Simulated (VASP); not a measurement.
Sc (an interface model):

```
CELL_PARAMETERS angstrom
3.31851 0.00000 0.00000
-1.65926 2.87392 0.00000
0.00000 0.00000 20.74580
ATOMIC_POSITIONS crystal
Sc 0.00000 0.00000 0.00098
Sc 0.33333 0.66667 0.12500
Sc 0.00000 0.00000 0.24902
Sc 0.33333 0.66667 0.37500
Sc 0.66667 0.33333 0.50098
Sc 0.33333 0.66667 0.62500
Sc 0.66667 0.33333 0.74902
Sc 0.33333 0.66667 0.87500
```

The cell was built by a generator and needn't be a form met in nature.

Base run:

| Item | Value |
| --- | --- |
| Program | VASP 6.6.1 |
| Functional | PBE |
| Potentials or basis | VASP PAW PBE potentials, release 64 (Sc_sv) |
| Cutoff | 520 eV |
| k mesh | 16 × 16 × 4 |
| Occupations | methfessel-paxton, width 0.1 eV |
| Spin | no spin polarisation |

Its results: band gap on the k mesh none (metal or under the smearing width); pressure -0.2 GPa.

Question: The run is repeated on the same cell with these changes: occupations from methfessel-paxton, width 0.1 eV to gaussian, width 0.6 eV. What comes out?

Answer: Band gap on the k mesh none (metal or under the smearing width); pressure 0.7 GPa.

Not every run made on this cell is shown here.

Run times: of two timed runs behind this (PBE single point; inputs of 8 atoms), the shorter took 14 min of wall time and the longer 38 min, on 2 MPI ranks of Intel Xeon Platinum 8259CL (Skylake/Cascade Lake). Launch command: `mpirun -np 2 vasp_std > vasp.out`. The hosts were shared with other jobs, which can slow a run.
